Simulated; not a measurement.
## LaGa3Cu: single run

The command:

```bash
dft run input.yaml --threads 1 --pin off --max-ram 2560MiB --backend cpu --events-out ev --progress --plain --runs-dir out
```

Input:

```yaml
crystal:
  lattice:
    - [5.914011, 0.0, 0.0]
    - [1.44509, 3.972357, 0.0]
    - [0.0, 0.0, 15.402352]
  atoms:
    - { symbol: La, position: [0.959595, 0.999212, 0.224617] }
    - { symbol: Cu, position: [0.020319, 0.508701, 0.063098] }
    - { symbol: Ga, position: [0.312737, 0.855456, 0.036511] }
    - { symbol: Ga, position: [0.445741, 0.311886, 0.172531] }
    - { symbol: Ga, position: [0.634841, 0.680553, 0.140814] }
kpoints:
  mp_grid: { grid: [3, 5, 1], shift: [0.5, 0.5, 0.0] }
magnetization:
  spin_polarized: true
scf:
  occupations: { method: fermi_dirac, width: 0.1171 }
hamiltonian:
  pseudopotentials: { kind: paw }
  xc: r2scan
  hubbard:
    projectors: all-electron-ortho-atomic
    sites: [{ species: Cu, l: d, u_eff: 3.6 }]
basis:
  ecutwfc: "36.7 Ry"
output:
  forces: true
  stress: true
  eigenvalues: true
```

Origin of the cell: a slab in vacuum, so it need not be a known compound.

Output (shortened):

```
Warning: basis.ecutwfc = 499.328938 eV is below the records' recommended 500 eV, and the density's cutoff is lower with it unless basis.ecutrho_ratio is high enough to keep the records' densi […]
La: projections on atomic orbitals take those of the free atom [Kr 4d10] 4f0 5s2 5p6 5d1 6s2, of charge +0.00 (hamiltonian.pseudopotentials.projection_atoms); the dataset's partial waves leav […]
Cu: projections on atomic orbitals take those of the free atom [Ne] 3s2 3p6 3d10 4s1, of charge +0.00 (hamiltonian.pseudopotentials.projection_atoms); the dataset's partial waves leave at mos […]
Ga: projections on atomic orbitals take those of the free atom [Ar] 3d10 4s2 4p1, of charge +0.00 (hamiltonian.pseudopotentials.projection_atoms); the dataset's partial waves leave at most 1. […]
band count auto-derived: 43 (N_el = 69.0; filled up to band 35; 42 by the electrons, moments and atoms)
Pseudopotentials: kind: paw
Pseudopotential: La, paw, valence charge 11, recommended cutoff 500 eV (meta_gga), La.paw
Pseudopotential: Cu, paw, valence charge 19, recommended cutoff 500 eV (meta_gga), Cu.paw
Pseudopotential: Ga, paw, valence charge 13, recommended cutoff 500 eV (meta_gga), Ga.paw
Functional definition: r2SCAN
  exchange = r2scan_x(k0 = k0, k1 = k1, a1 = a1)
[… 16 lines left out …]
Initial density: superposition of atomic densities (neutral atoms: chi_scale 0, normalization atom)
Functional: x = r2scan, c = r2scan; τ floored in thin density (d = 2e-4 eV/Å³)
SCF iter   1: F=—  HF=-24266.275875 eV  Δρ=1.39e-2  dr2=7.26e0  dr2_τ=6.47e-3  dr2_m=0.00e0  M=0.000 μB ∫|m|=0.000 μB
SCF iter   2: F=—  HF=-24265.580942 eV  Δρ=7.69e-3  dr2=4.44e0  dr2_τ=3.26e-3  dr2_m=0.00e0  M=0.000 μB ∫|m|=0.000 μB
SCF iter   3: F=—  HF=-24264.830480 eV  Δρ=1.00e-2  dr2=2.44e0  dr2_τ=4.34e-3  dr2_m=0.00e0  M=0.000 μB ∫|m|=0.000 μB
SCF iter   4: F=—  HF=-24264.771508 eV  Δρ=3.20e-3  dr2=1.37e0  dr2_τ=1.34e-3  dr2_m=0.00e0  M=0.000 μB ∫|m|=0.000 μB
SCF iter   5: F=—  HF=-24260.118356 eV  Δρ=2.73e-2  dr2=7.52e0  dr2_τ=3.43e-2  dr2_m=1.13e0  M=5.529 μB ∫|m|=5.534 μB
SCF iter   6: F=—  HF=-24263.729198 eV  Δρ=1.55e-2  dr2=3.98e-1  dr2_τ=2.42e-1  dr2_m=7.11e-1  M=2.113 μB ∫|m|=2.169 μB
SCF iter   7: F=—  HF=-24263.904992 eV  Δρ=1.26e-2  dr2=1.07e0  dr2_τ=1.71e-2  dr2_m=4.64e-1  M=1.599 μB ∫|m|=1.655 μB
SCF iter   8: F=—  HF=-24264.589515 eV  Δρ=8.65e-3  dr2=5.38e0  dr2_τ=9.72e-3  dr2_m=1.44e-1  M=1.983 μB ∫|m|=2.029 μB  recentre
SCF iter   9: F=—  HF=-24264.140398 eV  Δρ=8.00e-3  dr2=5.68e-2  dr2_τ=5.43e-3  dr2_m=2.05e-1  M=1.428 μB ∫|m|=1.486 μB
SCF iter  10: F=—  HF=-24264.579650 eV  Δρ=1.68e-3  dr2=1.24e-2  dr2_τ=1.52e-4  dr2_m=7.34e-3  M=0.900 μB ∫|m|=0.973 μB
[… 14 lines left out …]
SCF iter  25: F=—  HF=-24264.671134 eV  Δρ=4.97e-6  dr2=3.47e-7  dr2_τ=1.24e-9  dr2_m=6.36e-8  M=0.309 μB ∫|m|=0.330 μB
SCF iter  26: F=-24264.671136 eV  HF=-24264.671135 eV  Δρ=3.38e-6  dr2=1.93e-8  dr2_τ=1.60e-10  dr2_m=3.19e-8  M=0.307 μB ∫|m|=0.328 μB
SCF iter  27: F=—  HF=-24264.671136 eV  Δρ=3.25e-6  dr2=1.44e-7  dr2_τ=1.31e-10  dr2_m=1.64e-8  M=0.306 μB ∫|m|=0.328 μB  recentre
SCF iter  28: F=—  HF=-24264.671136 eV  Δρ=2.42e-6  dr2=3.25e-7  dr2_τ=1.18e-10  dr2_m=9.03e-9  M=0.306 μB ∫|m|=0.327 μB
SCF iter  29: F=-24264.671136 eV  HF=-24264.671136 eV  Δρ=1.56e-6  dr2=1.34e-8  dr2_τ=3.24e-11  dr2_m=4.95e-9  M=0.305 μB ∫|m|=0.327 μB
SCF iter  30: F=-24264.671136 eV  HF=-24264.671136 eV  Δρ=9.11e-7  dr2=7.45e-10  dr2_τ=1.06e-11  dr2_m=2.60e-9  M=0.305 μB ∫|m|=0.327 μB
SCF iter  31: F=-24264.671136 eV  HF=-24264.671136 eV  Δρ=6.24e-7  dr2=6.92e-10  dr2_τ=4.20e-12  dr2_m=1.06e-9  M=0.305 μB ∫|m|=0.327 μB
SCF iter  32: F=-24264.671136 eV  HF=-24264.671136 eV  Δρ=3.27e-7  dr2=6.58e-10  dr2_τ=1.85e-12  dr2_m=2.06e-10  M=0.305 μB ∫|m|=0.327 μB
SCF iter  33: F=-24264.671136 eV  HF=-24264.671136 eV  Δρ=2.52e-7  dr2=2.80e-10  dr2_τ=8.40e-13  dr2_m=1.17e-10  M=0.305 μB ∫|m|=0.327 μB
SCF iter  34: F=-24264.671136 eV  HF=-24264.671136 eV  Δρ=1.60e-7  dr2=4.13e-10  dr2_τ=1.21e-12  dr2_m=4.06e-11  M=0.305 μB ∫|m|=0.327 μB
SCF 1 converged in 34 iterations: F = -24264.671136 eV  dr2 = 4.13e-10
SCF converged after 34 iterations
Magnetization: 0.3052 μB (34.6526 up, 34.3474 down)
Absolute magnetization: 0.3283 μB (∫|ρ↑−ρ↓|, with the PAW one-centre terms)
Spin contamination: 0.0121 ħ² per cell (⟨S²⟩ above its minimum at these occupations)
Per-site moments (μB) at R_I (Å): [(0.052994, 1.229178), (0.005878, 1.012547), (0.013418, 0.992856), (0.006026, 0.932420), (0.001260, 0.932420)]
Free energy (F): -24264.671136 eV
Harris-Foulkes:  -24264.671136 eV  (|F-HF|=7.28e-11)
Internal energy: -24264.539012 eV  (E = F + TS)
E sigma→0 (E₀):  -24264.605074 eV
Entropy (-TS):   -0.132124 eV (-26.425 meV/atom)
Fermi energy:    0.770592 eV
--- Per-component energies (eV) ---
  E_band       = -1315.080239
  E_kinetic    = 833.779203
  E_local      = -38380.575703  (includes V_loc(G=0)·N_el)
  E_nonlocal   = 1769.561848
  E_hartree    = 18367.423810
  E_xc         = -399.273934
  E_vxc        = -459.560416  (∫ρ·V_xc dr)
  E_hubbard    = 0.292149  (on-site DFT+U / exact-exchange correction)
  E_vhub       = -17.118163  (the Hubbard potential's part of the band-sum identity)
  E_paw        = -13123.828221  (= ΣΔE_a)
  E_vpaw       = -1823.692975  (= ΣTr[D̂ρ^β])
  E_aug_tail   = 0.000021  (compensation charges beyond the density's cutoff)
  E_vtau       = 27.679544  (kinetic-family band-sum trace: ∫τ·v_τ [+ j·A + Jᵃ·Aᵃ] dr)
  E_ewald      = 6670.273620
  E_core_change = -2.191805  (= ΣΔE_core)
  E_smearing   = -0.132124  (= −TS)
  Σ components = -24264.671136   (vs F -24264.671136, Δ=0.00e0)
--- Forces (eV/Å), atoms counted from 1 ---
  atom   1  La     1.425619    -0.188641    -0.602858
  atom   2  Cu     0.714126    -0.323343     0.394973
  atom   3  Ga    -1.148273     0.474207    -0.113886
  atom   4  Ga    -2.509072    -0.848053     0.258028
  atom   5  Ga     1.517592     0.885832     0.063729
  max |Σ_I F_I| component: 1.39e-5 eV/Å
--- Stress (GPa, compression-positive) ---
        0.525526       0.459391       0.710378
        0.459391      -1.115797      -0.457210
        0.710378      -0.457210      -0.446725
  P = ⅓ Tr σ = -0.3457 GPa (-3.457 kbar)
Occupation matrices written to <dir>
```

Caveats: no dipole correction across the slab; no spin-orbit coupling, though heavy elements are present; one start, so the magnetic state may not be the lowest; spin is on but no moment was typed; stress and pressure are means over slab and vacuum; the cutoff lies below the datasets' advice; the k mesh is coarse if the cell is a metal.

Time: 130 s of wall time on 1 CPU thread(s) of a shared host, from the program's own first density.
